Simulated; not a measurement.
**B started on a Ti site in cubic perovskite BaTiO3, 40 atoms, charge −1**

The calculation used an electronic-structure code, DFT, PBEsol, PAW, plane waves.

Command:

```sh
dft run in.yaml --threads 7 --pin off --max-ram 13300MiB --runs-dir r --events-out ev --progress --plain
```

The input less its lattice and atoms:

```yaml
crystal:
  symmetry: { detect: false }
kpoints:
  mp_grid: { grid: [1, 1, 1], shift: [0.25, 0.25, 0.25] }
hamiltonian:
  xc: pbesol
total_charge: -1
scf:
  occupations: { method: fermi_dirac, width: 0.01 }
relax:
  f_tol: 0.03
  max_steps: 80
  escape_saddle: false
  adjacent_minimum: "off"
output:
  forces: true
  eigenvalues: true
  populations: true
  charged_corrections: { epsilon: 300 }
```

Start:

```
Ba B Ti O
1.0
     7.94042    0.00000    0.00000
     0.00000    7.94042    0.00000
     0.00000    0.00000    7.94042
Ba B Ti O
8 1 7 24
Direct
  0.00095 0.99986 0.00111
  0.99851 0.00210 0.50078
  0.00025 0.49988 0.99964
  0.99976 0.50098 0.49741
  0.50091 0.99947 0.99840
  0.49986 0.99669 0.50056
  0.49883 0.49956 0.00165
  0.50036 0.50041 0.50190
  0.25388 0.25295 0.24605
  0.24868 0.25121 0.74906
  0.24628 0.74427 0.25296
  0.25006 0.75315 0.74914
  0.75102 0.25053 0.25114
  0.75375 0.24807 0.75777
  0.75013 0.74904 0.25433
  0.74817 0.74713 0.75198
  0.24881 0.24618 0.99714
  0.24810 0.24627 0.50238
  0.25222 0.75201 0.99692
  0.25184 0.75257 0.49589
  0.75294 0.24841 0.00401
  0.74951 0.25515 0.49874
  0.75212 0.74987 0.00095
  0.74939 0.75112 0.50015
  0.00363 0.24900 0.24574
  0.00164 0.24596 0.74849
  0.00024 0.75044 0.25151
  0.00203 0.74849 0.74425
  0.49931 0.24883 0.24688
  0.49949 0.24524 0.75012
  0.50233 0.74763 0.24684
  0.50009 0.74950 0.74965
  0.24877 0.99490 0.24930
  0.25635 0.00023 0.75468
  0.25234 0.49988 0.25006
  0.24803 0.49954 0.74914
  0.74821 0.99662 0.24989
  0.74918 0.99927 0.75234
  0.75277 0.50140 0.25096
  0.74884 0.50079 0.74921
```

Steps:

```
 step  energy less the first (eV)  largest force component (eV/Å)
start                       0.000                           1.421
    1                      -0.083                           1.303
    2                      -1.098                           1.955
    3                      -2.421                           2.720
    4                      -3.806                           2.561
    5                      -4.904                           1.732
    6                      -5.293                           0.362
    7                      -5.351                           0.237
    8                      -5.419                           0.187
    9                      -5.425                           0.606
   10                      -5.457                           0.049
   11                      -5.457                           0.049
   12                      -5.458                           0.021
```

A structure on the way, about -1.10 eV from the start:

```
Ba B Ti O
1.0
     7.94042    0.00000    0.00000
     0.00000    7.94042    0.00000
     0.00000    0.00000    7.94042
Ba B Ti O
8 1 7 24
Cartesian
  0.0595 0.0331 0.0697
  0.0758 0.0672 3.8971
  0.0342 3.9348 0.0378
  0.0443 3.9052 3.9368
  3.9233 0.0181 0.0486
  3.9136 0.0497 3.9206
  3.9537 3.9553 0.0180
  3.9366 3.9168 3.9485
  2.0994 2.1084 1.8487
  1.9889 1.9925 5.9576
  1.9738 5.9300 2.0116
  1.9761 5.9618 5.9763
  5.9548 1.9873 1.9956
  5.9614 1.9589 5.9842
  5.9432 5.9490 2.0043
  5.9538 5.9444 5.9604
  1.9970 1.9997 0.0776
  2.0011 1.9945 4.0101
  1.9825 5.9287 7.9327
  1.9932 5.9327 3.9584
  5.9464 1.9765 0.0041
  5.9449 1.9817 3.9509
  5.9683 5.9527 7.9298
  5.9610 5.9530 3.9558
  0.0007 1.9975 1.9672
  7.9362 1.9695 5.9695
  0.0080 5.9302 1.9887
  0.0180 5.9533 5.9378
  3.8705 1.9979 1.9664
  3.9716 1.9767 5.9718
  3.9828 5.9266 1.9822
  3.9742 5.9524 5.9474
  2.0022 7.8975 1.9705
  1.9884 7.9256 5.9731
  1.9980 3.8899 1.9722
  1.9839 3.9524 5.9694
  5.9479 7.9329 1.9843
  5.9593 0.0084 5.9496
  5.9485 3.9580 1.9841
  5.9655 3.9656 5.9509
```

End:

```xyz
40
Lattice="7.9404 0.0000 0.0000 0.0000 7.9404 0.0000 0.0000 0.0000 7.9404" Properties=species:S:1:pos:R:3 pbc="T T T"
Ba    0.0607    0.0527    0.1081
Ba    0.0725    0.0642    3.9381
Ba    0.0267    3.9413    0.0467
Ba    0.0597    3.8981    3.9443
Ba    3.9492    0.0179    0.0478
Ba    3.9058    0.0512    3.9448
Ba    4.1020    4.0930    7.8358
Ba    3.9482    3.9395    3.9674
B     2.5388    2.5300    1.4300
Ti    2.0332    2.0227    5.9472
Ti    2.0374    5.9606    2.0151
Ti    2.0349    5.9744    6.0012
Ti    5.9682    2.0268    2.0156
Ti    5.9844    2.0267    6.0015
Ti    5.9840    5.9739    2.0730
Ti    6.0572    6.0493    5.9846
O     2.0561    2.0479    0.2117
O     1.9575    1.9439    4.2028
O     1.9608    5.8760    7.9203
O     1.9608    5.8515    3.9650
O     5.8849    1.9522    7.9202
O     5.8588    1.9520    3.9650
O     5.9697    5.9609    7.8775
O     5.9363    5.9273    3.9408
O     7.7104    1.9467    1.9970
O     7.9020    1.9480    6.0429
O     7.8941    5.8582    1.9827
O     7.9160    5.9395    5.9144
O     3.7525    2.0435    1.9113
O     3.9565    1.9574    6.0146
O     3.9580    5.8766    1.9654
O     3.9290    5.9545    5.9200
O     1.9614    7.7025    1.9958
O     1.9567    7.8933    6.0444
O     2.0514    3.7429    1.9120
O     1.9659    3.9474    6.0134
O     5.8643    7.8852    1.9826
O     5.9481    7.9076    5.9143
O     5.8863    3.9490    1.9657
O     5.9633    3.9203    5.9202
```

The calculation finished and met its thresholds.

Time: 45 s of wall time on 7 threads of a Neoverse-V2 processor, on a host shared with other runs; peak host memory 1.1 GiB.

Question: How much energy did the relaxation gain, and which atom moved most?

Answer: 5.46 eV in 12 steps, from a start with small random displacements (the gain also holds any tilting of the ideal host); atom 9 (B) moved 0.91 Å, the median atom 0.10 Å (drift of the whole cell removed).

The one k point has no symmetry partners, which can distort the end along one axis.
